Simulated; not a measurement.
This run on TePd needs a look.

input.yaml

```yaml
crystal:
  lattice:
    - [4.03477234, 0.0, 0.0]
    - [-2.01738617, 3.49421534, 0.0]
    - [0.0, 0.0, 3.9377379]
  atoms:
    - { symbol: Pd, position: [0.0, 0.0, 0.0] }
    - { symbol: Te, position: [0.6666666667, 0.3333333333, 0.5] }
hamiltonian:
  xc: r2scan
  pseudopotentials: { kind: paw }
kpoints:
  mp_grid: { grid: [8, 8, 7] }
scf:
  max_iter: 50
output:
  forces: true
  stress: true
  eigenvalues: true
relax:
  f_tol: 0.01
  max_steps: 40
  cell: { stress_tol: 0.05 }
```

Potentials or basis: built-in PAW.

Run with:

```console
$ dft run input.yaml --threads 2 --pin off --max-ram 5632MiB --backend cpu --events-out ev --progress --plain --runs-dir out
```

Output:

```text
Error: YAML parse error: `scf.occupations.method` is required: fixed only where the cell keeps a band gap throughout the run, explicit beside scf.occupations.values (under evaluate: without them), else a smearing such as fermi_dirac (scf.occupations.width is optional; its entry in the input reference gives the default)
```

Task: Diagnose the run.

Result: The program refused the input. The input holds a flaw that was put in on purpose: no occupation method (scf.occupations = left out).

A sound run on the same cell differs in these lines of the main input:
```diff
@@ -15 +15 @@
-  max_iter: 50
+  occupations: { method: fermi_dirac, width: 0.05 }
```
